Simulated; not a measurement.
All numbers below come from an electronic-structure code, DFT PBE, scalar-relativistic, plane waves, PAW. Settings: cutoff 420 eV, Γ-centred meshes spaced at most about 0.3 Å⁻¹, and about 0.25 Å⁻¹ or finer for metals (2π included), Gaussian smearing. No spin polarisation.

Each guess is relaxed in cell and atoms at zero pressure, on a coarse mesh first where it starts far from rest and then on a converged one. The steps can't lower the symmetry of the start, but it can rise. Energies are static (0 K, no zero-point motion).

Two unrelaxed guesses for InSb3:

A.

```xyz
4
Lattice="4.0435 0.0000 0.0000 0.0000 4.0435 0.0000 0.0000 0.0000 8.2250" Properties=species:S:1:pos:R:3 pbc="T T T"
In    0.0000    0.0000    2.6684
Sb    2.0217    2.0217    6.4029
Sb    0.0000    0.0000    0.1961
Sb    0.0000    0.0000    5.1807
```

B.

```xyz
4
Lattice="2.6258 1.5160 5.5035 -2.6258 1.5160 5.5035 0.0000 -3.0320 5.5035" Properties=species:S:1:pos:R:3 pbc="T T T"
In    0.0000    0.0000    8.2552
Sb    0.0000   -1.5160    2.7517
Sb    1.3129    0.7580    2.7517
Sb   -1.3129    0.7580    2.7517
```

Problem. Do they relax into the same structure? If not, which is lower?

Solution. No. B ends lower, by 21 meV/atom. A: P4mm at 33.6 Å³/atom → P4/mmm at 29.1 Å³/atom; B: R-3m at 32.9 Å³/atom → Pm-3m (Cu3Au (L1_2) type) at 27.9 Å³/atom. Counting Sb atoms around In (those within 1.25 times the shortest such distance or 1.15 times the sum of covalent radii, 1.27 where that leaves under three; the shortest distance is added where it exceeds 1.18 times the sum of covalent radii), the end of A has In 2 and the end of B has In 12 from 3.4 Å. End of A. Conventional cell: a = 3.114 Å, c = 12.012 Å. Around In lie 2 Sb at 3.04 Å and 4 In at 3.11 Å; Sb on a site of symmetry 4/mmm is surrounded by 4 Sb at 3.11 Å and 8 Sb at 3.69 Å; Sb on a site of symmetry 4mm has 1 In at 3.04 Å, 4 Sb at 3.11 Å and 4 Sb at 3.69 Å. End of B. Conventional cell: a = 4.814 Å. Around In lie 12 Sb at 3.40 Å; around Sb lie 4 In at 3.40 Å and 8 Sb at 3.40 Å.

Ends held by symmetry can be saddle points. Neither end is the lowest form computed: that has the Ni3Sn (D0_19) type, space group P6_3/mmc (No. 194) and lies 13 meV/atom below the better end. Even the lowest of the cells shown lies +0.18 eV/atom against the elements. The k mesh leaves some 4 meV/atom of noise in the energy of each metallic cell. Weakly bound directions are ill-defined at this level, which has no dispersion term (P4/mmm), and this can change margins and order among such cells. These runs have no spin–orbit coupling, which can matter for Sb. Some candidate types were left out of the draw beforehand, so a known form may be missing.
